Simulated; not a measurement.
Method: DFT PBE, scalar-relativistic, plane waves, PAW. Settings: cutoff 420 eV, Γ-centred meshes spaced at most about 0.3 Å⁻¹, and about 0.25 Å⁻¹ or finer for metals (2π included), Gaussian smearing. No spin polarisation.

Temperature and zero-point effects are left out.

Compare these two cells of Hf3Ta2F, each relaxed at this level.

1.

Space group P-6m2 (No. 187). a = 4.980 Å, b = 4.980 Å, c = 5.431 Å, α = 90.00°, β = 90.00°, γ = 120.00°
```tsv
atom	site	symmetry	x	y	z
Hf	1a	-6m2	0.0000	0.0000	0.0000
Hf	1d	-6m2	0.3333	0.6667	0.5000
Hf	1c	-6m2	0.3333	0.6667	0.0000
Ta	2i	3m.	0.6667	0.3333	0.7617
F	1b	-6m2	0.0000	0.0000	0.5000
```

2.

Space group P4/mmm (No. 123). a = 2.996 Å, b = 2.996 Å, c = 12.621 Å, α = 90.00°, β = 90.00°, γ = 90.00°
```json
{"atom": "Hf", "site": "2h", "symmetry": "4mm", "x": "0.5000", "y": "0.5000", "z": "0.1500"}
{"atom": "Hf", "site": "1d", "symmetry": "4/mmm", "x": "0.5000", "y": "0.5000", "z": "0.5000"}
{"atom": "Ta", "site": "2g", "symmetry": "4mm", "x": "0.0000", "y": "0.0000", "z": "0.3171"}
{"atom": "F", "site": "1a", "symmetry": "4/mmm", "x": "0.0000", "y": "0.0000", "z": "0.0000"}
```

**Question.** Which would you expect to be lower, and how large is the difference?

**Answer.** Cell 2 is lower, by 0.36 eV/atom. Cell 1 has space group P-6m2 (No. 187), 19.4 Å³/atom and no gap on its mesh; cell 2 has space group P4/mmm (No. 123), 18.9 Å³/atom and no gap. Counting Hf or Ta atoms around F (for each partner element, those within 1.25 times its shortest distance or 1.15 times the sum of covalent radii, where it is the nearest in units of that sum or under 1.3; the shortest distance is added where it exceeds 1.18 times the sum of covalent radii), cell 1 has F 5 and cell 2 has F 8 from 2.8 Å. In cell 1, around Hf on its first site lie 2 F at 2.72 Å, 3 Hf at 2.88 Å and 6 Ta at 3.15 Å; around Ta lie 1 Ta at 2.59 Å, 1 Ta at 2.84 Å, 9 Hf at 3.15–3.21 Å and 3 F at 3.21 Å; F has 5 Hf at 2.72–2.88 Å and 6 Ta at 3.21 Å; 2 more sites not described. In cell 2, Hf on a site of symmetry 4mm is surrounded by 4 F at 2.84 Å, 4 Ta at 2.99 Å, 4 Hf at 3.00 Å and 1 Hf at 3.79 Å; Ta is surrounded by 8 Hf at 2.99–3.13 Å and 4 Ta at 3.00 Å; F has 8 Hf at 2.84 Å and 4 F at 3.00 Å; 1 more site not described. Both come from invented guesses. The lowest form computed isn't among them: it has space group P-3m1 (No. 164), 18.6 Å³/atom and lies 49 meV/atom below the best shown.

Spin–orbit coupling, which can matter for Hf and Ta, is left out. A magnetic state wasn't ruled out in cells without spin, among them P-6m2, P4/mmm. Cells relaxed within their symmetry can be saddle points. Some types were kept out of the candidates beforehand, so the set may lack a known form.
